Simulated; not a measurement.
**Relaxation: OsO2**

Launch command:

```bash
dft run input.yaml --threads 2 --pin off --max-ram 3584MiB --backend cpu --events-out ev --progress --plain --runs-dir out
```

input.yaml:

```yaml
crystal:
  lattice:
    - [4.55090813, 0.0, 0.0]
    - [0.0, 4.55090813, 0.0]
    - [0.0, 0.0, 2.99154709]
  atoms:
    - { symbol: Os, position: [0.0, 0.0, 0.0] }
    - { symbol: Os, position: [0.5, 0.5, 0.5] }
    - { symbol: O, position: [0.304, 0.304, 0.0] }
    - { symbol: O, position: [0.696, 0.696, 0.0] }
    - { symbol: O, position: [0.804, 0.196, 0.5] }
    - { symbol: O, position: [0.196, 0.804, 0.5] }
kpoints:
  mp_grid: { grid: [4, 4, 6], shift: [0, 0, 0] }
magnetization:
  noncollinear: true
  spin_orbit: true
scf:
  occupations: { method: fermi_dirac, width: 0.0243 }
  lower_state_search: "off"
hamiltonian:
  pseudopotentials: { kind: paw_fr }
  xc: lda
  hubbard:
    projectors: all-electron-ortho-atomic
    sites: [{ species: Os, l: d, u: 4.35, j: 0.69 }]
basis:
  ecutwfc: 420
  fft_grid_basis: typed
relax:
  max_steps: 80
  cell: { p_target: 5.0 }
  f_tol: 0.03
output:
  forces: true
  stress: true
  eigenvalues: true
  bader: true
  populations: true
  elf: true
  write_potential: true
  volumetric_format: npy
  dos:
    e_range: [-12, 8]
    de: 0.05
    projected: { site_lists: { O: [O], Os: [Os] } }
    method: { smearing: { sigma: 0.1, scheme: gaussian } }
  write_density: true
checkpoint:
  read: saved_state
```

Origin of the cell: a known structure type with other elements, at an estimated volume, so it need not be a known compound.

The saved state is a converged single point of the same cell.

Steps («new basis» is an SCF on plane waves selected anew at the same cell):

| step | ΔH (meV/atom) | max force component (eV/Å) | P (GPa) | volume (Å³) | SCF iterations | step was |
| --- | --- | --- | --- | --- | --- | --- |
| 1 | 0.0 | 0.278 | 13.80 | 61.96 | 6 | accepted |
| 2 | -38.5 | 0.088 | 3.37 | 63.05 | 7 | accepted |
| 3 | -40.2 | 0.059 | 4.66 | 62.62 | 6 | accepted |
| 4 | -40.3 | 0.015 | 5.05 | 62.56 | 5 | accepted |
| 5 | -40.3 | 0.001 | 5.02 | 62.57 | 4 | accepted |
| 6 | -42.8 | 0.003 | 5.33 | 62.57 | 7 | new basis |
| 7 | -42.9 | 0.000 | 5.03 | 62.58 | 4 | accepted |
| 8 | -42.9 | 0.000 | 5.03 | 62.58 | 6 | new basis |
| 9 | -42.9 | 0.000 | 5.00 | 62.58 | 3 | accepted |
| 10 | -42.9 | 0.000 | 5.00 | 62.58 | 4 | new basis |

Step 1, with forces in eV/Å:

```xyz
6
Lattice="4.551 0.000 0.000 0.000 4.551 0.000 0.000 0.000 2.992" Properties=species:S:1:pos:R:3:forces:R:3 pbc="T T T" step=1
Os    0.000    0.000    0.000    0.000    0.000    0.000
Os    2.275    2.275    1.496    0.000    0.000    0.000
O     1.383    1.383    0.000   -0.278   -0.278    0.000
O     3.167    3.167    0.000    0.278    0.278    0.000
O     3.659    0.892    1.496   -0.278    0.278    0.000
O     0.892    3.659    1.496    0.278   -0.278    0.000
```

Step 2, with forces in eV/Å:

```xyz
6
Lattice="4.483 0.000 0.000 0.000 4.483 0.000 0.000 0.000 3.137" Properties=species:S:1:pos:R:3:forces:R:3 pbc="T T T" step=2
Os    0.000    0.000    0.000    0.000    0.000    0.000
Os    2.242    2.242    1.568    0.000    0.000    0.000
O     1.381    1.381    0.000   -0.088   -0.088    0.000
O     3.102    3.102    0.000    0.088    0.088    0.000
O     3.623    0.861    1.568   -0.088    0.088    0.000
O     0.861    3.623    1.568    0.088   -0.088    0.000
```

Step 3, with forces in eV/Å:

```xyz
6
Lattice="4.454 0.000 0.000 0.000 4.454 0.000 0.000 0.000 3.156" Properties=species:S:1:pos:R:3:forces:R:3 pbc="T T T" step=3
Os    0.000    0.000    0.000    0.000    0.000    0.000
Os    2.227    2.227    1.578    0.000    0.000    0.000
O     1.375    1.375    0.000   -0.059   -0.059    0.000
O     3.080    3.080    0.000    0.059    0.059    0.000
O     3.602    0.852    1.578   -0.059    0.059    0.000
O     0.852    3.602    1.578    0.059   -0.059    0.000
```

Step 4, with forces in eV/Å:

```xyz
6
Lattice="4.455 0.000 0.000 0.000 4.455 0.000 0.000 0.000 3.152" Properties=species:S:1:pos:R:3:forces:R:3 pbc="T T T" step=4
Os    0.000    0.000    0.000    0.000    0.000    0.000
Os    2.228    2.228    1.576    0.000    0.000    0.000
O     1.373    1.373    0.000   -0.015   -0.015    0.000
O     3.082    3.082    0.000    0.015    0.015    0.000
O     3.601    0.855    1.576   -0.015    0.015    0.000
O     0.855    3.601    1.576    0.015   -0.015    0.000
```

Step 6, with forces in eV/Å:

```xyz
6
Lattice="4.456 0.000 0.000 0.000 4.456 0.000 0.000 0.000 3.152" Properties=species:S:1:pos:R:3:forces:R:3 pbc="T T T" step=6
Os    0.000    0.000    0.000    0.000    0.000    0.000
Os    2.228    2.228    1.576    0.000    0.000    0.000
O     1.373    1.373    0.000   -0.003   -0.003    0.000
O     3.083    3.083    0.000    0.003    0.003    0.000
O     3.600    0.855    1.576   -0.003    0.003    0.000
O     0.855    3.600    1.576    0.003   -0.003    0.000
```

Step 10, with forces in eV/Å:

```xyz
6
Lattice="4.451 0.000 0.000 0.000 4.451 0.000 0.000 0.000 3.159" Properties=species:S:1:pos:R:3:forces:R:3 pbc="T T T" step=10
Os    0.000    0.000    0.000    0.000    0.000    0.000
Os    2.225    2.225    1.580    0.000    0.000    0.000
O     1.372    1.372    0.000    0.000    0.000    0.000
O     3.079    3.079    0.000    0.000    0.000    0.000
O     3.597    0.853    1.580    0.000    0.000    0.000
O     0.853    3.597    1.580    0.000    0.000    0.000
```

| Property | Result |
| --- | --- |
| Enthalpy lowered by | 42.9 meV/atom |
| Volume change | 1.01 % |
| Final pressure | 5.00 GPa |
| Relaxation steps listed | 10 |
| Gap on the mesh | none (metal) |

Caveats: no moments, though an odd count or open d shells may carry them; the k mesh is coarse if the cell is a metal; the relaxation held the start's symmetry, so the end may be a saddle point.

The run took 3.1 min on 2 threads of Arm Neoverse V2 (shared host), peak memory 0.68 GiB, from a saved density.
